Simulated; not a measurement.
**PAs (puckered monolayer) from LDA to hybrids**

All numbers come from an electronic-structure code. (Calculated; non-magnetic; the phase may be known or hypothetical.)

Structure: a free-standing puckered monolayer of PAs, at its r2SCAN minimum. In-plane lattice: a = 4.702 Å, b = 3.472 Å, γ = 90.0°; thickness between the outer nuclei 2.34 Å. P has 1 P at 2.22 Å and 2 As at 2.35 Å; As has 2 P at 2.35 Å and 1 As at 2.50 Å.

```xyz
4
Lattice="4.7023 0.0000 0.0000 0.0000 3.4716 0.0000 0.0000 0.0000 28.0433" Properties=species:S:1:pos:R:3 pbc="T T F"
P     0.3282    0.0000   10.5578
As    1.9044    1.7358   10.6691
As    2.7978    1.7358    8.3309
P     4.3741    0.0000    8.4422
```
Periodic in the plane only; c spans the vacuum.

Relaxed lattice by functional, symmetry kept:
```json
{"functional": "PBE", "k mesh": "6×8×1", "a (Å)": "4.675", "b (Å)": "3.499", "thickness (Å)": "2.38"}
{"functional": "r2SCAN", "k mesh": "6×6×1", "a (Å)": "4.702", "b (Å)": "3.472", "thickness (Å)": "2.34"}
{"functional": "PBEsol", "k mesh": "6×6×1", "a (Å)": "4.366", "b (Å)": "3.508", "thickness (Å)": "2.39"}
{"functional": "LDA", "k mesh": "6×6×1", "a (Å)": "4.284", "b (Å)": "3.496", "thickness (Å)": "2.39"}
{"functional": "HSE06", "k mesh": "4×4×1", "a (Å)": "4.473", "b (Å)": "3.524", "thickness (Å)": "2.35"}
```

Band edges at fixed r2SCAN geometry:
```csv
level,k mesh,gap (eV),kind,edges,least direct gap (eV)
LDA,6×8×1,0.88,direct,Γ,0.88
PBE,6×8×1,0.96,direct,Γ,0.96
PBE+SOC,6×8×1,0.95,direct,Γ,0.95
r2SCAN,6×8×1,1.15,direct,Γ,1.15
HSE06,4×6×1,1.60,direct,Γ,1.60
HSE06+SOC,4×4×1,1.59,direct,Γ,1.59
PBE0,4×6×1,2.28,direct,Γ,2.28
r2SCAN0,4×6×1,2.38,direct,Γ,2.38
Hartree-Fock,4×6×1,6.73,direct,Γ,6.73
```
PBE, PBE+SOC: smearing of 0.02 eV; the others have fixed occupations.
Wave cutoffs: 420 eV, 500 eV (r2SCAN, r2SCAN0).

With HSE06 the gap is 1.60 eV and direct, at Γ. Spin-orbit coupling changes the PBE gap by -0.01 eV, to 0.95 eV.

r2SCAN covers 30 % of the step from PBE to HSE06. All these functionals give a gap of the same kind, direct.

Only the levels marked +SOC include spin-orbit coupling.

The meshes of the hybrids are coarse, so their gaps aren't converged to the digits shown.

Cost: 14 timed runs behind this (inputs of 4 atoms) needed 9 s to 3.7 min of wall time each (median 52 s), on 2 threads of AMD EPYC 7R13 (Zen 3), plus one NVIDIA H100 GPU for 11 of the runs. For example: LDA single point, 9 s on 2 threads; r2SCAN relaxation, 20 s on one NVIDIA H100 GPU, with 2 threads; LDA relaxation, 44 s on one NVIDIA H100 GPU, with 2 threads; PBE relaxation, 54 s on one NVIDIA H100 GPU, with 2 threads; HSE06 single point, 75 s on one NVIDIA H100 GPU, with 2 threads; HSE06 relaxation, 3.7 min on one NVIDIA H100 GPU, with 2 threads. Each time covers all that its run computed. The hosts were shared with other jobs. The program was a development build.
